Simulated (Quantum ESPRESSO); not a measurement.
# BN (F-43m): zone-centre phonons, part 2 of 4

Which modes does BN (F-43m) have at the zone centre?

Quantum ESPRESSO 7.5; DFT PBE, scalar-relativistic, plane waves, PseudoDojo norm-conserving pseudopotentials.

So far. Step 3 (Relaxation): Little changed from the start: no atom moved by 0.005 Å and no cell edge by 0.1 %. Step 4 (Self-consistent run for the response): The cell stands at 0.0030 GPa, close enough for phonons.

### Step 5. Zone-centre response

At q = 0 one unit cell holds all displacements; symmetry groups them into irreducible representations that are solved one by one. The response to a field gives ε∞ and the Born charges, which polar modes need.

Input file ph.in:

```
phonons
&inputph
   prefix = 'x'
   outdir = './tmp'
   fildyn = 'g.dyn'
   tr2_ph = 1.0d-18
   epsil = .true.
/
0.000000000000 0.000000000000 0.000000000000
```

Command:

```bash
> OMP_NUM_THREADS=1 mpirun -n 4 ph.x -nk 4 -in ph.in > ph.out
```

What it wrote:

```text
[banners, grids, parts of the stress and lines that vanish by symmetry left out]
[banner, memory and clock lines left out]
Program PHONON v.7.5

     ./tmp/x.save/

     IMPORTANT: XC functional enforced from input :
     Exchange-correlation= PBE
                           (   1   4   3   4   0   0   0)
     Any further DFT definition will be discarded
     Please, verify this is what you really want

     G-vector sticks info

     Reading collected, re-writing distributed wavefunctions in ./tmp/

     Number and degeneracy of irreps per q-point
       N         xq(1)         xq(2)         xq(3)   N irreps
       1   0.000000000   0.000000000   0.000000000       2
        3   3

     Calculation of q =    0.0000000   0.0000000   0.0000000

     phonons

     bravais-lattice index     =            2
     lattice parameter (alat)  =       6.8472  a.u.
     unit-cell volume          =      80.2555 (a.u.)^3
     number of atoms/cell      =            2
     number of atomic types    =            2
     kinetic-energy cut-off    =      92.0000  Ry
     charge density cut-off    =     368.0000  Ry
     convergence threshold     =      1.0E-18
     beta                      =       0.7000
     number of iterations used =            4
     Exchange-correlation= PBE
                           (   1   4   3   4   0   0   0)

     celldm(1)=    6.84718  celldm(2)=    0.00000  celldm(3)=    0.00000
     celldm(4)=    0.00000  celldm(5)=    0.00000  celldm(6)=    0.00000

     crystal axes: (cart. coord. in units of alat)
               a(1) = ( -0.5000  0.0000  0.5000 )
               a(2) = (  0.0000  0.5000  0.5000 )
               a(3) = ( -0.5000  0.5000  0.0000 )

     reciprocal axes: (cart. coord. in units 2 pi/alat)
               b(1) = ( -1.0000 -1.0000  1.0000 )
               b(2) = (  1.0000  1.0000  1.0000 )
               b(3) = ( -1.0000  1.0000 -1.0000 )

     Atoms inside the unit cell:

     Cartesian axes

     site n.  atom      mass           positions (alat units)
        1  B      10.8100   tau(    1) = (    0.00000    0.00000    0.00000  )
        2  N      14.0070   tau(    2) = (   -0.75000    0.75000    0.75000  )

     Computing dynamical matrix for
                    q = (   0.0000000   0.0000000   0.0000000 )

     25 Sym.Ops. (with q -> -q+G )

     G cutoff =  437.0300  (   9577 G-vectors)     FFT grid: ( 30, 30, 30)
     number of k points=    72
                       cart. coord. in units 2pi/alat
        k(    1) = (   0.0000000   0.0000000   0.0000000), wk =   0.0011574
        k(    2) = (  -0.0833333   0.0833333  -0.0833333), wk =   0.0092593
        k(    3) = (  -0.1666667   0.1666667  -0.1666667), wk =   0.0092593
        [... further k-points left out ...]

     PseudoPot. # 1 for B  read from file:
     ./pseudo/B.upf
     Pseudo is Norm-conserving + core correction, Zval =  3.0
     Using radial grid of 1534 points,  4 beta functions with:
                l(1) =   0
                l(2) =   0
                l(3) =   1
                l(4) =   1

     PseudoPot. # 2 for N  read from file:
     ./pseudo/N.upf
     Pseudo is Norm-conserving + core correction, Zval =  5.0
     Using radial grid of 1058 points,  4 beta functions with:
                l(1) =   0
                l(2) =   0
                l(3) =   1
                l(4) =   1

     Mode symmetry, T_d (-43m)  point group:

     Electric field:
     Dielectric constant
     Born effective charges as d Force / d E

     Atomic displacements:
     There are    2 irreducible representations

     Representation     1      3 modes -  To be done

     Representation     2      3 modes -  To be done

     Alpha used in Ewald sum =   2.8000

     Electric Fields Calculation

      iter #   1   av.it.:   6.1
      thresh= 1.000E-02 alpha_mix =  0.700 |ddv_scf|^2 =  1.595E-08

      iter #   2   av.it.:  10.9
      thresh= 1.263E-05 alpha_mix =  0.700 |ddv_scf|^2 =  4.271E-10

      iter #   3   av.it.:  10.6
      thresh= 2.067E-06 alpha_mix =  0.700 |ddv_scf|^2 =  3.843E-11

      iter #   4   av.it.:  10.7
      thresh= 6.199E-07 alpha_mix =  0.700 |ddv_scf|^2 =  1.879E-13

      iter #   5   av.it.:  11.1
      thresh= 4.335E-08 alpha_mix =  0.700 |ddv_scf|^2 =  3.011E-16

      iter #   6   av.it.:  10.7
      thresh= 1.735E-09 alpha_mix =  0.700 |ddv_scf|^2 =  8.462E-18

      iter #   7   av.it.:  10.5
      thresh= 2.909E-10 alpha_mix =  0.700 |ddv_scf|^2 =  2.169E-19

     End of electric fields calculation

          Dielectric constant in cartesian axis

          (       4.550634691      -0.000000000      -0.000000000 )
          (      -0.000000000       4.550634691       0.000000000 )
          (      -0.000000000       0.000000000       4.550634691 )

          Effective charges (d Force / dE) in cartesian axis without acoustic sum rule applied (asr)

           atom    1  B     Mean Z*:        1.91008
      Ex  (        1.91008        0.00000        0.00000 )
      Ey  (        0.00000        1.91008       -0.00000 )
      Ez  (        0.00000       -0.00000        1.91008 )
           atom    2  N     Mean Z*:       -1.91010
      Ex  (       -1.91010       -0.00000        0.00000 )
      Ey  (        0.00000       -1.91010        0.00000 )
      Ez  (        0.00000        0.00000       -1.91010 )

          Effective charges Sum: Mean:       -0.00002
             -0.00002        0.00000        0.00000
             -0.00000       -0.00002        0.00000
              0.00000        0.00000       -0.00002

          Effective charges (d Force / dE) in cartesian axis with asr applied:
           atom    1  B     Mean Z*:        1.91009
      E*x (        1.91009        0.00000       -0.00000 )
      E*y (       -0.00000        1.91009       -0.00000 )
      E*z (       -0.00000       -0.00000        1.91009 )
           atom    2  N     Mean Z*:       -1.91009
      E*x (       -1.91009       -0.00000        0.00000 )
      E*y (        0.00000       -1.91009        0.00000 )
      E*z (        0.00000        0.00000       -1.91009 )

     Representation #   1 modes #   1   2   3

     Self-consistent Calculation

      iter #   1   av.it.:   7.6
      thresh= 1.000E-02 alpha_mix =  0.700 |ddv_scf|^2 =  8.140E-07

      iter #   2   av.it.:  11.1
      thresh= 9.022E-05 alpha_mix =  0.700 |ddv_scf|^2 =  3.031E-09

      iter #   3   av.it.:  11.1
      thresh= 5.505E-06 alpha_mix =  0.700 |ddv_scf|^2 =  2.358E-10

      iter #   4   av.it.:  11.2
      thresh= 1.536E-06 alpha_mix =  0.700 |ddv_scf|^2 =  1.054E-12

      iter #   5   av.it.:  10.9
      thresh= 1.027E-07 alpha_mix =  0.700 |ddv_scf|^2 =  1.606E-14

      iter #   6   av.it.:  10.9
      thresh= 1.267E-08 alpha_mix =  0.700 |ddv_scf|^2 =  4.641E-17

      iter #   7   av.it.:  10.2
      thresh= 6.813E-10 alpha_mix =  0.700 |ddv_scf|^2 =  3.831E-18

      iter #   8   av.it.:  10.6
      thresh= 1.957E-10 alpha_mix =  0.700 |ddv_scf|^2 =  1.402E-20

     End of self-consistent calculation

     Convergence has been achieved

     Representation #   2 modes #   4   5   6

     Self-consistent Calculation

      iter #   1   av.it.:   6.4
      thresh= 1.000E-02 alpha_mix =  0.700 |ddv_scf|^2 =  2.255E-08

      iter #   2   av.it.:  11.0
      thresh= 1.502E-05 alpha_mix =  0.700 |ddv_scf|^2 =  6.919E-10

      iter #   3   av.it.:  11.0
      thresh= 2.630E-06 alpha_mix =  0.700 |ddv_scf|^2 =  1.719E-11

      iter #   4   av.it.:  10.8
      thresh= 4.146E-07 alpha_mix =  0.700 |ddv_scf|^2 =  2.822E-13

      iter #   5   av.it.:  10.9
      thresh= 5.312E-08 alpha_mix =  0.700 |ddv_scf|^2 =  1.706E-15

      iter #   6   av.it.:  11.2
      thresh= 4.131E-09 alpha_mix =  0.700 |ddv_scf|^2 =  4.676E-18

      iter #   7   av.it.:  10.6
      thresh= 2.162E-10 alpha_mix =  0.700 |ddv_scf|^2 =  3.733E-19

     End of self-consistent calculation

     Convergence has been achieved

     Number of q in the star =    1
     List of q in the star:
          1   0.000000000   0.000000000   0.000000000

          Dielectric constant in cartesian axis

          (       4.550634691      -0.000000000      -0.000000000 )
          (      -0.000000000       4.550634691       0.000000000 )
          (      -0.000000000       0.000000000       4.550634691 )

          Effective charges (d Force / dE) in cartesian axis without acoustic sum rule applied (asr)

           atom    1  B     Mean Z*:        1.91008
      Ex  (        1.91008        0.00000        0.00000 )
      Ey  (        0.00000        1.91008       -0.00000 )
      Ez  (        0.00000       -0.00000        1.91008 )
           atom    2  N     Mean Z*:       -1.91010
      Ex  (       -1.91010       -0.00000        0.00000 )
      Ey  (        0.00000       -1.91010        0.00000 )
      Ez  (        0.00000        0.00000       -1.91010 )

          Effective charges Sum: Mean:       -0.00002
             -0.00002        0.00000        0.00000
             -0.00000       -0.00002        0.00000
              0.00000        0.00000       -0.00002

          Effective charges (d Force / dE) in cartesian axis with asr applied:
           atom    1  B     Mean Z*:        1.91009
      E*x (        1.91009        0.00000       -0.00000 )
      E*y (       -0.00000        1.91009       -0.00000 )
      E*z (       -0.00000       -0.00000        1.91009 )
           atom    2  N     Mean Z*:       -1.91009
      E*x (       -1.91009       -0.00000        0.00000 )
      E*y (        0.00000       -1.91009        0.00000 )
      E*z (        0.00000        0.00000       -1.91009 )

     Diagonalizing the dynamical matrix

     q = (    0.000000000   0.000000000   0.000000000 )

 **************************************************************************
     freq (    1) =      -0.060582 [THz] =      -2.020803 [cm-1]
     freq (    2) =      -0.060582 [THz] =      -2.020803 [cm-1]
     freq (    3) =      -0.060582 [THz] =      -2.020803 [cm-1]
     freq (    4) =      30.856060 [THz] =    1029.247378 [cm-1]
     freq (    5) =      30.856060 [THz] =    1029.247378 [cm-1]
     freq (    6) =      30.856060 [THz] =    1029.247378 [cm-1]
 **************************************************************************

     Mode symmetry, T_d (-43m)  point group:

     freq (   1-   3) =         -2.0  [cm-1]   --> T_2  G_15 P_4   I+R
     freq (   4-   6) =       1029.2  [cm-1]   --> T_2  G_15 P_4   I+R
```

It took 34 s on 4 MPI ranks of Arm Neoverse V1, shared host; 2.3 min of CPU time.

This step gave:

| Item | Value |
| --- | --- |
| miss of the charge sum rule | 2.00e-5 e |
| largest acoustic frequency at the zone centre before the sum rule | -2.02 cm⁻¹ |
| highest optical zone-centre mode (no LO-TO term) | 1029 cm⁻¹ |
| lowest optical zone-centre mode | 1029 cm⁻¹ |
| mean high-frequency dielectric constant | 4.551 |
| largest Born charge in size (third of the trace) | 1.910 e |

Born charge (rows field, columns displacement), before the sum rule (e), principal values of the symmetric part by kind of site:

```csv
atom,atoms with these values,low,middle,high,mean
B1,1,1.91,1.91,1.91,1.91
N2,1,-1.91,-1.91,-1.91,-1.91
```

In full for N2:

```
-1.91  0.00  0.00
 0.00 -1.91  0.00
 0.00  0.00 -1.91
```

High-frequency dielectric tensor:

```
4.55 0.00 0.00
0.00 4.55 0.00
0.00 0.00 4.55
```

The acoustic modes at Γ come out as far as 2.0 cm⁻¹ from zero, where they should vanish, a small numerical error; the Born charges miss their sum rule by 2.0e-5 e, which is good.

### Step 6. Modes with the sum rule

A rigid shift of the crystal must cost nothing, but grids and finite bases break this; the acoustic sum rule is imposed before the matrix is diagonalised again. With Born charges the intensities follow, and the static dielectric tensor.

Input file dynmat.in:

```
&input
   fildyn = 'g.dyn'
   asr = 'simple'
   fileig = 'dynmat.eig'
   lperm = .true.
/
```

Command:

```bash
> dynmat.x -in dynmat.in > dynmat.out
```

What it wrote:

```text
[banner, memory and clock lines left out]
Program DYNMAT v.7.5

     Reading Dynamical Matrix from file g.dyn
     ...Force constants read
     ...epsilon and Z* read
     A direction for q was not specified:TO-LO splitting will be absent

     Polarizability (A^3 units)
     multiply by 0.457971 for Clausius-Mossotti correction
         3.360271   -0.000000   -0.000000
        -0.000000    3.360271    0.000000
        -0.000000    0.000000    3.360271

     IR activities are in (D/A)^2/amu units

# mode   [cm-1]    [THz]      IR
    1     -0.00   -0.0000    0.0000
    2     -0.00   -0.0000    0.0000
    3      0.00    0.0000    0.0000
    4   1029.25   30.8561   13.7960
    5   1029.25   30.8561   13.7960
    6   1029.25   30.8561   13.7960

Electronic dielectric permittivity tensor (relative, adimensional)
         4.550635   -0.000000   -0.000000
        -0.000000    4.550635    0.000000
        -0.000000    0.000000    4.550635

 ... with zone-center polar mode contributions
         6.886181    0.000000   -0.000000
         0.000000    6.886181   -0.000000
        -0.000000   -0.000000    6.886181
```

Elapsed: 0.45 s, on 1 thread.

Numbers from this step:

| Quantity | Value |
| --- | --- |
| mean static dielectric constant | 6.886 |

Unit eigenvectors of the mass-weighted matrix after the sum rule; no LO-TO term. Modes at Γ, with each element's share of the kinetic energy:

```csv
mode,frequency (cm⁻¹),symmetry,B %,N %
1,0.0,acoustic,44,56
2,0.0,acoustic,44,56
3,0.0,acoustic,44,56
4,1029.2,T2,56,44
5,1029.2,T2,56,44
6,1029.2,T2,56,44
```

Displacements in mode 6 (1029.2 cm⁻¹), the largest set to 1:
```
B1   0.00  0.00  1.00
N2   0.00  0.00 -0.77
```

Degenerate modes summed, no LO-TO term. Lines of the infrared spectrum (strongest = 100):

```csv
position (cm⁻¹),lines merged,label,"IR intensity, relative"
1029,3,T2,100
```

Static dielectric tensor (ions relaxed, fixed cell):

```
6.89 0.00 0.00
0.00 6.89 0.00
0.00 0.00 6.89
```

The rule moves no optical mode by more than 0.1 cm⁻¹.

### Step 7. A frozen mode

The atoms are moved along one mode, by 0.015 Å at most in any Cartesian component, and the restoring forces give its frequency without the response code: a check of the response kernel of this functional.

Input file frozen.in:

```
&control
   calculation = 'scf'
   prefix = 'x'
   outdir = './tmp'
   pseudo_dir = './pseudo'
   tprnfor = .true.
/
&system
   ibrav = 2
   celldm(1) = 6.84717739
   nat = 2
   ntyp = 2
   ecutwfc = 92.0
   occupations = 'fixed'
   nbnd = 6
/
&electrons
   conv_thr = 1.0d-11
   mixing_beta = 0.7
   electron_maxstep = 100
/
ATOMIC_SPECIES
 B      10.8100  B.upf
 N      14.0070  N.upf
ATOMIC_POSITIONS crystal
 B      0.004139792   0.004139792  -0.004139792
 N      0.746805158   0.746805158   0.753194842
K_POINTS automatic
 12 12 12 0 0 0
```

Command:

```bash
> OMP_NUM_THREADS=1 mpirun -n 4 pw.x -nk 4 -in frozen.in > frozen.out
```

What it wrote:

```text
[banner, memory and clock lines left out]
Program PWSCF v.7.5

     G-vector sticks info

     bravais-lattice index     =            2
     lattice parameter (alat)  =       6.8472  a.u.
     unit-cell volume          =      80.2555 (a.u.)^3
     number of atoms/cell      =            2
     number of atomic types    =            2
     number of electrons       =         8.00
     number of Kohn-Sham states=            6
     kinetic-energy cutoff     =      92.0000  Ry
     charge density cutoff     =     368.0000  Ry
     scf convergence threshold =      1.0E-11
     mixing beta               =       0.7000
     number of iterations used =            8  plain     mixing
     Exchange-correlation= PBE
                           (   1   4   3   4   0   0   0)

     celldm(1)=   6.847177  celldm(2)=   0.000000  celldm(3)=   0.000000
     celldm(4)=   0.000000  celldm(5)=   0.000000  celldm(6)=   0.000000

     crystal axes: (cart. coord. in units of alat)
               a(1) = (  -0.500000   0.000000   0.500000 )
               a(2) = (   0.000000   0.500000   0.500000 )
               a(3) = (  -0.500000   0.500000   0.000000 )

     reciprocal axes: (cart. coord. in units 2 pi/alat)
               b(1) = ( -1.000000 -1.000000  1.000000 )
               b(2) = (  1.000000  1.000000  1.000000 )
               b(3) = ( -1.000000  1.000000 -1.000000 )

     PseudoPot. # 1 for B  read from file:
     ./pseudo/B.upf
     Pseudo is Norm-conserving + core correction, Zval =  3.0
     Using radial grid of 1534 points,  4 beta functions with:
                l(1) =   0
                l(2) =   0
                l(3) =   1
                l(4) =   1

     PseudoPot. # 2 for N  read from file:
     ./pseudo/N.upf
     Pseudo is Norm-conserving + core correction, Zval =  5.0
     Using radial grid of 1058 points,  4 beta functions with:
                l(1) =   0
                l(2) =   0
                l(3) =   1
                l(4) =   1

     atomic species   valence    mass     pseudopotential
     B                 3.00    10.81000     B ( 1.00)
     N                 5.00    14.00700     N ( 1.00)

      4 Sym. Ops. (no inversion) found

   Cartesian axes

     site n.     atom                  positions (alat units)
         1        B      tau(   1) = (   0.0000000   0.0000000   0.0041398  )
         2        N      tau(   2) = (  -0.7500000   0.7500000   0.7468052  )

     number of k points=   280

     Number of k-points >= 100: set verbosity='high' to print them.

     Dense  grid:     9577 G-vectors     FFT dimensions: (  30,  30,  30)

     Initial potential from superposition of free atoms

     starting charge       7.9997, renormalised to       8.0000
     Starting wfcs are    8 randomized atomic wfcs

     per-process dynamical memory:    17.7 Mb

     Self-consistent Calculation

     iteration #  1     ecut=    92.00 Ry     beta= 0.70
     Davidson diagonalization with overlap
     ethr =  1.00E-02,  avg # of iterations =  3.3

     total energy              =     -26.74326333 Ry
     estimated scf accuracy    <       0.21168151 Ry

     iteration #  2     ecut=    92.00 Ry     beta= 0.70
     Davidson diagonalization with overlap
     ethr =  2.65E-03,  avg # of iterations =  2.0

     total energy              =     -26.79471019 Ry
     estimated scf accuracy    <       0.06284693 Ry

     iteration #  3     ecut=    92.00 Ry     beta= 0.70
     Davidson diagonalization with overlap
     ethr =  7.86E-04,  avg # of iterations =  1.2

     total energy              =     -26.80389605 Ry
     estimated scf accuracy    <       0.00139138 Ry

     iteration #  4     ecut=    92.00 Ry     beta= 0.70
     Davidson diagonalization with overlap
     c_bands:  1 eigenvalues not converged
     ethr =  1.74E-05,  avg # of iterations =  6.8

     total energy              =     -26.80469942 Ry
     estimated scf accuracy    <       0.00132159 Ry

     iteration #  5     ecut=    92.00 Ry     beta= 0.70
     Davidson diagonalization with overlap
     ethr =  1.65E-05,  avg # of iterations =  2.0

     total energy              =     -26.80499813 Ry
     estimated scf accuracy    <       0.00000475 Ry

     iteration #  6     ecut=    92.00 Ry     beta= 0.70
     Davidson diagonalization with overlap
     c_bands:  1 eigenvalues not converged
     ethr =  5.93E-08,  avg # of iterations =  6.2

     total energy              =     -26.80500371 Ry
     estimated scf accuracy    <       0.00000666 Ry

     iteration #  7     ecut=    92.00 Ry     beta= 0.70
     Davidson diagonalization with overlap
     ethr =  5.93E-08,  avg # of iterations =  2.2

     total energy              =     -26.80500508 Ry
     estimated scf accuracy    <          2.4E-09 Ry

     iteration #  8     ecut=    92.00 Ry     beta= 0.70
     Davidson diagonalization with overlap
     ethr =  3.03E-11,  avg # of iterations =  7.2

     total energy              =     -26.80500509 Ry
     estimated scf accuracy    <       0.00000011 Ry

     iteration #  9     ecut=    92.00 Ry     beta= 0.70
     Davidson diagonalization with overlap
     ethr =  3.03E-11,  avg # of iterations =  4.9

     total energy              =     -26.80500511 Ry
     estimated scf accuracy    <          1.1E-10 Ry

     iteration # 10     ecut=    92.00 Ry     beta= 0.70
     Davidson diagonalization with overlap
     ethr =  1.39E-12,  avg # of iterations =  2.9

     total energy              =     -26.80500511 Ry
     estimated scf accuracy    <          4.2E-10 Ry

     iteration # 11     ecut=    92.00 Ry     beta= 0.70
     Davidson diagonalization with overlap
     ethr =  1.39E-12,  avg # of iterations =  2.3

     End of self-consistent calculation

     Number of k-points >= 100: set verbosity='high' to print the bands.

     highest occupied, lowest unoccupied level (ev):    11.2756   15.5615

!    total energy              =     -26.80500511 Ry
     estimated scf accuracy    <          4.3E-12 Ry

     The total energy is the sum of the following terms:
     one-electron contribution =       4.60901192 Ry
     hartree contribution      =       3.59795680 Ry
     xc contribution           =      -8.73401032 Ry
     ewald contribution        =     -26.27796351 Ry

     convergence has been achieved in  11 iterations

     Forces acting on atoms (cartesian axes, Ry/au):

     atom    1 type  1   force =     0.00000000    0.00000000   -0.02453052
     atom    2 type  2   force =    -0.00000000   -0.00000000    0.02453052

     Total force =     0.034691     Total SCF correction =     0.000000

     XML data file, charge density, pseudopotentials, collected wavefunctions
```

Elapsed: 11 s, on 4 MPI ranks; 45 s of CPU time.

Read from the output:

```
gap on the k-mesh              : 4.286 eV
frequency from the forces      : 1028 cm⁻¹
frequency from linear response : 1029 cm⁻¹
```

The forces give 1028.5 cm⁻¹ against 1029.2 cm⁻¹ from linear response after the sum rule.

(Continued in part 3 of 4.)

[Host names and launcher messages were left out of these logs when they were recorded.]

[Logs are printed without paths, hosts, clocks, repeated set-up lines and the standing remarks that a program may print on its own settings, such as how far it seeks lower states.]

[Hosts, paths, dates, database ids (printed as entryN), source tags and the programs' standing remarks are cut or masked in the printed files.]
